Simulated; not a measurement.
**BW: a short molecular-dynamics run**

What does BW do over 20 steps of 1 fs at constant energy, with velocities drawn for 1200 K? The cell is a distorted structure of 8 atoms, taken as it stands, without a relaxation.

Program: an electronic-structure code. Level of theory: DFT PBE, plane waves, PAW, scalar-relativistic, no spin polarisation. These are calculated values, not measurements.

### Step 1. The system as given

The cell holds 8 atoms (B4W4): a = 3.083 Å, b = 3.044 Å, c = 8.615 Å, α = 80.27°, β = 80.10°, γ = 90.87°.

As a file:

```
W B
1.0
    -0.02320    3.08265    0.00679
     3.04385   -0.02320    0.00783
     1.48906    1.51126   -8.34951
W B
4 4
Direct
  0.16441 0.17247 0.61106
  0.90083 0.44749 0.12164
  0.49523 0.03166 0.88843
  0.79565 0.76977 0.40163
  0.36038 0.37692 0.29696
  0.10918 0.59276 0.77471
  0.38500 0.90386 0.19661
  0.67037 0.62811 0.69691
```

### Step 2. Dynamics

input.yaml

```yaml
crystal:
  lattice:
    - [-0.023195, 3.082647, 0.006794]
    - [3.043846, -0.023195, 0.007826]
    - [1.489059, 1.511263, -8.349511]
  atoms:
    - { symbol: W, position: [0.164414, 0.172473, 0.611056] }
    - { symbol: W, position: [0.900833, 0.447495, 0.12164] }
    - { symbol: W, position: [0.495226, 0.031657, 0.888426] }
    - { symbol: W, position: [0.795653, 0.769775, 0.401628] }
    - { symbol: B, position: [0.36038, 0.376916, 0.29696] }
    - { symbol: B, position: [0.109183, 0.59276, 0.774711] }
    - { symbol: B, position: [0.385003, 0.90386, 0.196607] }
    - { symbol: B, position: [0.670369, 0.628106, 0.696908] }
kpoints:
  mp_grid: { grid: [5, 5, 2] }
magnetization:
  spin_polarized: false
scf:
  occupations: { method: gaussian, width: 0.1 }
hamiltonian:
  pseudopotentials: { kind: paw }
  xc: pbe
basis:
  ecutwfc: 420
md:
  timestep: 1.0
  n_steps: 20
  ensemble: nve
  temperature: 1200.0
  initial_velocities: maxwell_boltzmann
  seed: 964339
```

Launch:

```console
dft run input.yaml --threads 2 --pin off --max-ram 2560MiB --backend cpu --events-out ev --progress --plain --runs-dir out
```

What it wrote, cut to the lines that bear on the results:

```text
Warning: md: disabling space-group detection — thermal motion breaks the input geometry's symmetry, so no spatial operation reduces the k-mesh or symmetrises the density; time reversal is kept, so that k and −k are solved as one point where they differ and the mesh holds both, and exact [...]
Warning: RAYON_NUM_THREADS=2 ignored (pool sized by the plan → 2); use --threads N
[...]
Pseudopotentials: kind: paw
Pseudopotential: W, paw, valence charge 14, recommended cutoff 420 eV (normal), W.paw
Pseudopotential: B, paw, valence charge 3, recommended cutoff 420 eV (normal), B.paw
Functional definition: PBE
[...]
Crystal: 8 atoms, lattice volume = 78.408 Å³
Basis set: ecut = 420 eV, 1517 PW (Γ), exchange–correlation on 48×48×120 points (8 copies of the dense FFT grid, shifted against one another)
Bands: 42, of which v1, the nominal top of the filled ones, is band 34 counted from 1 (33 counted from 0)
Symmetry: 1 space group operations
k-points: 26 of 50 (time reversal used)
[...]
SCF iter   1: F=—  HF=-42163.372754 eV  |F-HF|=—  |Δ(HF+E_count)|=         —  Δρ=5.73e-3  dr2=4.69e-2  ethr=1.77e-3  ⟨swp⟩=5.8  Hψ=4423  notcnv=0
[...]
md step     0: t =     0.00 fs  T =  1200.0 K  F+E_penalty+E_count = -42163.36772587 eV  E_kin = 1.085784 eV  conserved = -42162.28194188 eV  (7 SCF iters)
[...]
md step     6: t =     6.00 fs  T =  1440.9 K  F+E_penalty+E_count = -42163.58804691 eV  E_kin = 1.303778 eV  conserved = -42162.28426930 eV  (4 SCF iters)
[...]
md step     7: t =     7.00 fs  T =  1536.2 K  F+E_penalty+E_count = -42163.67452986 eV  E_kin = 1.389952 eV  conserved = -42162.28457763 eV  (4 SCF iters)
SCF iter   1: F=—  HF=-42163.758075 eV  |F-HF|=—  |Δ(HF+E_count)|=         —  Δρ=8.78e-5  dr2=8.14e-6  ethr=5.67e-8  ⟨swp⟩=2.6  Hψ=2074  notcnv=0  defer=21
[...]
```

### Step 3. The log goes on

The log, continued, cut to the lines that bear on the results:

```text
[...]
SCF iter   2: F=—  HF=-42163.758073 eV  |F-HF|=—  |Δ(HF+E_count)|=   1.49e-6  Δρ=2.99e-5  dr2=3.93e-7  ethr=1.20e-8  ⟨swp⟩=5.3  Hψ=2411  notcnv=0  defer=34
[...]
md step     8: t =     8.00 fs  T =  1628.3 K  F+E_penalty+E_count = -42163.75807483 eV  E_kin = 1.473285 eV  conserved = -42162.28479020 eV  (4 SCF iters)
[...]
md step    11: t =    11.00 fs  T =  1848.7 K  F+E_penalty+E_count = -42163.95755145 eV  E_kin = 1.672707 eV  conserved = -42162.28484454 eV  (3 SCF iters)
[...]
md step    14: t =    14.00 fs  T =  1969.2 K  F+E_penalty+E_count = -42164.06628829 eV  E_kin = 1.781790 eV  conserved = -42162.28449827 eV  (4 SCF iters)
[...]
md step    17: t =    17.00 fs  T =  2010.9 K  F+E_penalty+E_count = -42164.10394318 eV  E_kin = 1.819504 eV  conserved = -42162.28443965 eV  (4 SCF iters)
[...]
md step    20: t =    20.00 fs  T =  1975.8 K  F+E_penalty+E_count = -42164.07232067 eV  E_kin = 1.787766 eV  conserved = -42162.28455481 eV  (7 SCF iters)
SCF converged after 7 iterations
Free energy (F): -42164.072321 eV
[...]
E sigma→0 (E₀):  -42164.064477 eV
Entropy (-TS):   -0.015688 eV (-1.961 meV/atom)
Fermi energy:    22.980161 eV
[...]
--- Forces (eV/Å), atoms counted from 1 ---
  atom   1  W     -0.13554733     0.45837012    -1.05504305
  atom   2  W      0.51540521    -1.10646550     1.06838531
  atom   3  W      0.73208188     0.85088017    -2.23945973
  atom   4  W      2.89928987    -3.10695026     1.39179360
  atom   5  B     -1.73048915     1.77193728     1.10232094
  atom   6  B      0.65856179    -0.62731876     1.99089318
  atom   7  B     -2.21424681     1.23880023    -0.70012553
  atom   8  B     -0.72505411     0.52074776    -1.55875953
[...]
--- MD trajectory: 20 steps, t = 0.0 → 20.0 fs ---
  final state: T = 1975.8 K   F+E_penalty+E_count = -42164.07232067 eV   E_kin = 1.787766 eV
  conserved energy: peak-to-peak 2.970e-3 eV (3.712e-4 eV/atom) over 20.0 fs
```

It took 46 s on 2 threads of Arm Neoverse V2, shared host; peak memory 0.39 GiB.

### Step 4. What the atoms did

One step in 2; energies are changes from step 0; msd is the mean square displacement from the start, the centre of mass held:

| time (fs) | T (K) | potential energy change (meV/atom) | total energy change (meV/atom) | msd B (Å²) | msd W (Å²) |
| --- | --- | --- | --- | --- | --- |
| 0.0 | 1200 | 0.0 | 0.00 | 0.000 | 0.000 |
| 2.0 | 1164 | 4.0 | -0.08 | 0.001 | 0.000 |
| 4.0 | 1266 | -7.7 | -0.19 | 0.005 | 0.000 |
| 6.0 | 1441 | -27.5 | -0.29 | 0.011 | 0.000 |
| 8.0 | 1628 | -48.8 | -0.36 | 0.021 | 0.001 |
| 10.0 | 1787 | -66.7 | -0.37 | 0.033 | 0.001 |
| 12.0 | 1899 | -79.4 | -0.35 | 0.050 | 0.001 |
| 14.0 | 1969 | -87.3 | -0.32 | 0.069 | 0.002 |
| 16.0 | 2005 | -91.4 | -0.31 | 0.092 | 0.002 |
| 18.0 | 2008 | -91.7 | -0.32 | 0.116 | 0.003 |
| 20.0 | 1976 | -88.1 | -0.33 | 0.141 | 0.003 |

time (fs), T (K) and a bar:
```
      0.0       1200 #
      1.0       1161 
      2.0       1164 
      3.0       1202 #
      4.0       1266 ####
      5.0       1349 #######
      6.0       1441 ##########
      7.0       1536 #############
      8.0       1628 ################
      9.0       1713 ###################
     10.0       1787 ######################
     11.0       1849 ########################
     12.0       1899 ##########################
     13.0       1939 ###########################
     14.0       1969 #############################
     15.0       1991 #############################
     16.0       2005 ##############################
     17.0       2011 ##############################
     18.0       2008 ##############################
     19.0       1997 ##############################
     20.0       1976 #############################
```

### Step 5. Positions and forces

Positions (Å) and forces (eV/Å):

```xyz
8
Lattice="-0.023 3.083 0.007 3.044 -0.023 0.008 1.489 1.511 -8.350" Properties=species:S:1:pos:R:3:forces:R:3 pbc="T T T" time_fs=2.0 T=1164 dE=0.0317
W     1.433    1.419   -5.099   -0.134    1.781    4.248
W     1.523    2.953   -1.008   -0.385    1.936    4.721
W     1.405    2.872   -7.409    0.664    1.775   -2.281
W     2.919    3.044   -3.347    1.694   -0.325   -0.121
B     1.608    1.555   -2.453   -1.974   -2.280   -3.726
B     2.933    1.515   -6.478    0.363   -0.414   -5.335
B     3.074    1.448   -1.632    0.257   -0.353    0.864
B     2.957    3.097   -5.805   -0.484   -2.121    1.631
8
Lattice="-0.023 3.083 0.007 3.044 -0.023 0.008 1.489 1.511 -8.350" Properties=species:S:1:pos:R:3:forces:R:3 pbc="T T T" time_fs=5.0 T=1349 dE=-0.1364
W     1.437    1.408   -5.095   -0.269    1.893    3.474
W     1.523    2.957   -1.010    0.178    1.626    4.678
W     1.401    2.877   -7.402    0.797    2.006   -2.556
W     2.914    3.046   -3.354    1.954   -0.658    0.036
B     1.635    1.545   -2.447   -1.701   -2.083   -3.573
B     2.902    1.543   -6.536    0.935   -1.753   -4.003
B     3.133    1.424   -1.626   -0.867    0.029    0.709
B     2.989    3.070   -5.788   -1.027   -1.060    1.236
8
Lattice="-0.023 3.083 0.007 3.044 -0.023 0.008 1.489 1.511 -8.350" Properties=species:S:1:pos:R:3:forces:R:3 pbc="T T T" time_fs=8.0 T=1628 dE=-0.3903
W     1.440    1.398   -5.091   -0.170    1.895    2.346
W     1.523    2.963   -1.009    0.709    0.966    4.213
W     1.397    2.883   -7.396    0.803    2.338   -2.811
W     2.910    3.049   -3.361    2.233   -1.125    0.261
B     1.649    1.519   -2.469   -1.416   -1.405   -2.873
B     2.878    1.558   -6.625    1.260   -2.614   -2.275
B     3.185    1.399   -1.614   -1.984    0.431    0.431
B     3.012    3.035   -5.762   -1.436   -0.487    0.709
8
Lattice="-0.023 3.083 0.007 3.044 -0.023 0.008 1.489 1.511 -8.350" Properties=species:S:1:pos:R:3:forces:R:3 pbc="T T T" time_fs=10.0 T=1787 dE=-0.5337
W     1.442    1.392   -5.087   -0.033    1.800    1.566
W     1.523    2.967   -1.007    0.986    0.401    3.761
W     1.395    2.888   -7.393    0.748    2.552   -2.916
W     2.908    3.050   -3.366    2.444   -1.474    0.440
B     1.652    1.495   -2.497   -1.360   -0.784   -2.225
B     2.868    1.556   -6.696    1.350   -2.834   -1.114
B     3.211    1.385   -1.604   -2.543    0.702    0.212
B     3.021    3.009   -5.741   -1.591   -0.364    0.276
8
Lattice="-0.023 3.083 0.007 3.044 -0.023 0.008 1.489 1.511 -8.350" Properties=species:S:1:pos:R:3:forces:R:3 pbc="T T T" time_fs=12.0 T=1899 dE=-0.6354
W     1.445    1.386   -5.082    0.093    1.620    0.860
W     1.524    2.970   -1.005    1.132   -0.134    3.270
W     1.393    2.894   -7.390    0.691    2.656   -2.934
W     2.907    3.051   -3.370    2.667   -1.847    0.626
B     1.649    1.469   -2.533   -1.428   -0.126   -1.514
B     2.862    1.545   -6.771    1.343   -2.801   -0.107
B     3.229    1.373   -1.593   -2.870    0.943   -0.015
B     3.025    2.982   -5.718   -1.629   -0.311   -0.187
8
Lattice="-0.023 3.083 0.007 3.044 -0.023 0.008 1.489 1.511 -8.350" Properties=species:S:1:pos:R:3:forces:R:3 pbc="T T T" time_fs=15.0 T=1991 dE=-0.7183
W     1.448    1.378   -5.076    0.172    1.213    0.007
W     1.525    2.976   -1.000    1.078   -0.724    2.515
W     1.390    2.903   -7.387    0.669    2.412   -2.769
W     2.906    3.052   -3.377    2.968   -2.413    0.895
B     1.636    1.428   -2.596   -1.654    0.787   -0.431
B     2.863    1.509   -6.883    1.166   -2.324    0.975
B     3.235    1.362   -1.578   -2.935    1.193   -0.348
B     3.019    2.939   -5.687   -1.465   -0.145   -0.844
8
Lattice="-0.023 3.083 0.007 3.044 -0.023 0.008 1.489 1.511 -8.350" Properties=species:S:1:pos:R:3:forces:R:3 pbc="T T T" time_fs=18.0 T=2008 dE=-0.7340
W     1.451    1.371   -5.069    0.053    0.741   -0.672
W     1.527    2.982   -0.994    0.804   -1.037    1.701
W     1.388    2.913   -7.386    0.701    1.625   -2.464
W     2.906    3.051   -3.383    3.049   -2.890    1.188
B     1.610    1.394   -2.663   -1.796    1.481    0.558
B     2.872    1.455   -6.987    0.866   -1.405    1.661
B     3.219    1.360   -1.565   -2.600    1.273   -0.615
B     3.002    2.896   -5.662   -1.077    0.211   -1.357
8
Lattice="-0.023 3.083 0.007 3.044 -0.023 0.008 1.489 1.511 -8.350" Properties=species:S:1:pos:R:3:forces:R:3 pbc="T T T" time_fs=20.0 T=1976 dE=-0.7046
W     1.454    1.366   -5.065   -0.136    0.458   -1.055
W     1.528    2.985   -0.990    0.515   -1.106    1.068
W     1.386    2.920   -7.385    0.732    0.851   -2.239
W     2.907    3.050   -3.387    2.899   -3.107    1.392
B     1.584    1.378   -2.705   -1.730    1.772    1.102
B     2.883    1.412   -7.050    0.659   -0.627    1.991
B     3.196    1.364   -1.559   -2.214    1.239   -0.700
B     2.986    2.867   -5.651   -0.725    0.521   -1.559
```

### Step 6. What came out

| quantity | value |
| --- | --- |
| length | 20 steps of 1 fs |
| temperature, first and last step | 1200 and 1976 K |
| temperature, second half | mean 1948 K, from 1787 to 2011 K |
| potential energy, second half | -85 meV/atom from the start |
| largest change of the total energy | 0.37 meV/atom |
| mean square displacement, second half | B 0.083, W 0.002 Å² |

**Reading.** The temperature starts at 1200 K and averages 1948 K in the second half, where it ranges from 1787 to 2011 K; the start was no minimum (force components up to 5.8 eV/Å), and the potential energy that it sheds (85 meV/atom) turns into motion. The total energy strays from its start by at most 0.37 meV/atom, 0.2 % of the mean kinetic energy, so a step of 1 fs is short enough over this time. The farthest move is 0.60 Å against a mean nearest distance of 1.9 Å: a large displacement, and the run is too short to tell whether atoms leave their places. A run of 20 fs with 8 atoms shows the motion but fixes no equilibrium value.
